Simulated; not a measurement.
All numbers below come from an electronic-structure code, DFT PBE, scalar-relativistic, plane waves, PAW. All cells share a 420 eV cutoff and Γ-centred k meshes spaced at most about 0.3 Å⁻¹ (about 0.25 or finer for metals, 2π included). No spin polarisation.

Formation energies are uncorrected and refer to the elements' standard structures at the same level (O₂ as a molecule).

All energies are static (0 K, no zero-point motion). Only the structures computed here compete, so a lower one can exist. Spin–orbit coupling, which can matter for Ta, is left out.

A search for SrTa₂O₂ gave 5 distinct relaxed structures. Coordination counts O atoms around Sr and Ta (those within 1.25 times the shortest such distance or 1.15 times the sum of covalent radii; the shortest distance is added where it is long for a bond). Cells relaxed within their symmetry can be saddle points.

**Question.** Which structure of SrTa₂O₂ came out lowest?

**Answer.** The one with space group P6/mmm (No. 191), reached from: random cell. It has a = 5.041 Å, c = 3.971 Å, 17.5 Å³/atom, no gap on the mesh. Around Sr lie 6 O at 2.91 Å and 12 Ta at 3.52 Å; around Ta lie 2 O at 1.99 Å, 3 Ta at 2.91 Å, 6 O at 3.52 Å and 6 Sr at 3.52 Å; O has 2 Ta at 1.99 Å, 3 O at 2.91 Å and 3 Sr at 2.91 Å. Its energy over the elements is −1.42 eV/atom. Whether it is stable depends on the other phases of the system, which aren't compared here. An observed structure of this formula, if there is one, may be missing.

```xyz
5
Lattice="5.0406 0.0000 0.0000 -2.5203 4.3653 0.0000 0.0000 0.0000 3.9713" Properties=species:S:1:pos:R:3 pbc="T T T"
Sr    0.0000    0.0000    1.9857
Ta    0.0000    2.9102    0.0000
Ta    2.5203    1.4551    0.0000
O     0.0000    2.9102    1.9857
O     2.5203    1.4551    1.9857
```

**Question.** How much higher is the P4/mbm structure with 24.5 Å³/atom and coordination Sr 8 from 3.5 Å, Ta 2 (reached from: Ho2CdCu2 type (P4/mbm))?

**Answer.** 0.73 eV/atom. It has no gap on its mesh.

**Question.** How much higher is the R-3m structure with 25.2 Å³/atom and coordination Sr 2, Ta 1 (reached from: random cell)?

**Answer.** 0.82 eV/atom. It has no gap on its mesh.

Some candidate types were left out of the draw beforehand, so a known form may be missing.
